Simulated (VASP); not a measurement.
A run of VASP 6.6.1 is set up as follows.

File INCAR:

```
SYSTEM = CaO
PREC = Accurate
ENCUT = 520
EDIFF = 1E-6
ISMEAR = 0
SIGMA = 0.03
LREAL = .FALSE.
LASPH = .TRUE.
NELM = 100
ALGO = Fast
ISIF = 2
LWAVE = .FALSE.
LCHARG = .TRUE.
LDIPOL = .TRUE.
IDIPOL = 3
DIPOL = 0.5 0.5 0.500
GGA = PE
LVHAR = .TRUE.
LVACPOTAV = .TRUE.
KPAR = 2
```

File KPOINTS:

```
Automatic mesh
0
G
  8 8 1
  0 0 0
```

Contents of POSCAR:

```
CaO                                     
1.0
    3.3799704000      0.0000000000      0.0000000000
    0.0000000000      3.3799704000      0.0000000000
    0.0000000000      0.0000000000     21.1700000000
  Ca              O             
     4     4
Direct
     0.0000000000000000    1.0000000000000000    0.3288058814701216
     0.5000000000000000    0.5000000000000000    0.4423017990295692
     0.0000000000000000    0.0000000000000000    0.5576982009704305
     0.5000000000000000    0.5000000000000000    0.6711941185298785
     0.5000000000000000    0.5000000000000000    0.3297659138488470
     0.0000000000000000    0.0000000000000000    0.4417294342798818
     0.5000000000000000    0.5000000000000000    0.5582705657201184
     0.0000000000000000    0.0000000000000000    0.6702340861511530
```

Potentials or basis: VASP PAW PBE potentials, release 64 (Ca_sv, O).

The run is started by

```sh
$ cat potpaw_PBE.64/Ca_sv/POTCAR potpaw_PBE.64/O/POTCAR > POTCAR
$ mpirun -np 2 vasp_std > vasp.out
```

(1) Estimate the ionisation potential of the upper face.

(2) What does it give for the band gap on the k mesh?

(3) Predict the largest force.

Results:

(1) 3.99 eV.

(2) 2.96 eV, direct.

(3) 0.003 eV/Å.

Run time: the VASP run behind this took 2 min (wall time) on 2 MPI ranks of Intel Xeon Platinum 8559C (Emerald Rapids). The host was shared with other jobs.
